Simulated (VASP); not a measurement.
# Sb: single point with PBE+D3(BJ)

The system is Sb, a sheet with vacuum.

```xyz
2
Lattice="3.2628 0.0000 0.0000 0.0000 3.0329 0.0000 0.0000 0.0000 31.3600" Properties=species:S:1:pos:R:3 pbc="T T T"
Sb    0.0000    0.0000    7.6789
Sb    1.6314    0.0000   10.3211
```

The cell was built by a generator and needn't be a form met in nature.

- Program: VASP 6.6.1
- Task: single point
- Functional: PBE
- Dispersion: D3(BJ)
- Potentials or basis: VASP PAW PBE potentials, release 64 (Sb)
- Cutoff: 520 eV
- k mesh: 18 × 18 × 1
- Occupations: gaussian, width 0.1 eV
- Spin: no spin polarisation

| Quantity | Value |
| --- | --- |
| Largest force | 0.360 eV/Å |
| Band gap on the k mesh | none (metal or under the smearing width) |
| Dispersion energy per atom | -0.317 eV |

Forces on the atoms (eV/Å):
```
Sb   0.000  0.000  0.360
Sb   0.000  0.000 -0.360
```

Levels at points of the mesh, in eV from the Fermi level:
```csv
k point,band 1,band 2,band 3,band 4,band 5,band 6,band 7,band 8,band 9,band 10
"(0.00, 0.00, 0.00)",-12.48,-10.28,-4.12,0.13,1.69,3.23,3.70,3.75,3.85,3.87
"(0.50, 0.00, 0.00)",-9.60,-9.60,-4.85,-4.85,-0.53,-0.53,5.00,5.00,6.30,6.30
"(0.00, 0.50, 0.00)",-9.81,-7.39,-5.65,-3.91,-1.76,2.97,3.43,3.86,5.88,6.03
"(0.50, 0.50, 0.00)",-6.70,-6.70,-3.31,-3.31,-2.53,-2.53,1.83,1.83,2.95,2.95
```

Run time: 5.5 min on 1 thread of AMD EPYC 9R45 (Zen 5), on a shared host, peak memory 0.55 GiB.

The run has no spin-orbit coupling, so splittings on Sb are missing.
